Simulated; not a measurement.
# zincblende-structured BiRh

Level of theory: DFT, PBE, scalar-relativistic, no spin polarisation; plane waves to 420 eV with PAW datasets, 10×10×10 k-mesh, Gaussian smearing of 0.05 eV. The datasets are the program's generated set soft_2.

```
CELL_PARAMETERS angstrom
0.00000 3.05236 3.05236
3.05236 0.00000 3.05236
3.05236 3.05236 0.00000
ATOMIC_POSITIONS crystal
Rh 0.00000 0.00000 0.00000
Bi 0.25000 0.25000 0.25000
```

This is a trial structure; measured cells of the compound in the Crystallography Open Database are in space group P63/mmc.

The cell above was scaled in volume, its shape and atoms being fixed by the lattice's symmetry. Energies are counted from the cell above.

Cell and atoms are those of this level's equilibrium.

| V (Å³/atom) | ΔE (meV/atom) | P (GPa) |
| --- | --- | --- |
| 26.87 | 22.5 | 4.8 |
| 27.30 | 11.7 | 3.4 |
| 27.87 | 2.9 | 1.6 |
| 28.44 | 0.0 | 0.1 |
| 29.01 | 2.2 | -1.3 |
| 29.58 | 8.9 | -2.5 |
| 30.43 | 26.4 | -4.1 |
| 31.28 | 51.7 | -5.4 |

What do the points give for the equilibrium volume, the bulk modulus and its pressure derivative (third-order Birch–Murnaghan)?

V0 = 28.47 Å³/atom, B0 = 72 GPa, B0′ = 4.9.

B0·V0 = 71.8 GPa × 28.47 Å³ = 12.76 eV/atom sets the scale: near the minimum ΔE ≈ ½ B0 V0 x², with x = V/V0 − 1, and a pressure of 0.7 GPa squeezes the volume by about 1 %. At the ends of the curve: x = −5.6 % predicts 20.1 meV/atom and the run gives 22.5; x = +9.9 % predicts 62.2 meV/atom and the run gives 51.7. Compression costs more and expansion less than the parabola says, since the crystal stiffens as it shrinks; B0′ measures that.

No spin–orbit coupling, a notable omission for heavy elements. The run is a metal.

Cost: 8 of the runs behind this (PBE single point; inputs of 2 atoms) needed 1.9 to 19 s of wall time each (median 2.2 s), on 2 threads of Arm Neoverse V2. Launch command: `dft run input.yaml --threads 2 --pin off --max-ram 2662MiB --backend cpu --events-out ev --progress --plain --runs-dir out`. The hosts were shared, so the times are rough. The program was a development build.
